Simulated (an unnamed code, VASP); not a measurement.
**SnS: VASP beside the unnamed code**

```
CELL_PARAMETERS angstrom
0.00000 2.90357 2.90357
2.90357 0.00000 2.90357
2.90357 2.90357 0.00000
ATOMIC_POSITIONS crystal
Sn 0.00000 0.00000 0.00000
S 0.50000 0.50000 0.50000
```

The cell was built by a generator and needn't be a form met in nature.

Alike in both runs: task single point; functional HSE06; k mesh 4 × 4 × 4; no spin polarisation.

|  | VASP | unnamed code |
| --- | --- | --- |
| version | VASP 6.6.1 | unnamed code |
| potentials or method | VASP PAW PBE potentials, release 64 (Sn_d, S) | plane waves, PAW |
| plane-wave cutoff (eV) | 520 | 420 |
| occupations | gaussian, width 0.01 eV | fixed |
| valence electrons in the cell | 20 | 20 |

|  | VASP | unnamed code | unnamed code less VASP |
| --- | --- | --- | --- |
| gap on the k mesh at the Fermi level (eV) | 0.51 | 0.51 | 0.000 |
| pressure (GPa) | -1.9 | -1.8 | +0.09 |

The unnamed code warned: «stress_exchange_threshold_loose».

Caveats: the k mesh is coarse (spacing up to 0.47 Å⁻¹), so the values aren't converged, least of all with exact exchange; the PAW data sets were made with another functional, which shifts forces and pressure a little (VASP); spin-orbit coupling is left out, which moves the levels of the heavy elements. A k mesh can miss the band edges.

How long it took:

- unnamed code: 20 s of wall time on 4 threads (processor not recorded), started by `dft run input.yaml --threads 4 --pin off --max-ram 3686MiB --backend cpu --events-out ev --progress --plain --runs-dir out`.

Each time is that of a single run on a host shared with other jobs, which can slow it. A time includes anything else that the run computed. The unnamed code was a development build. These times show the scale of the cost.
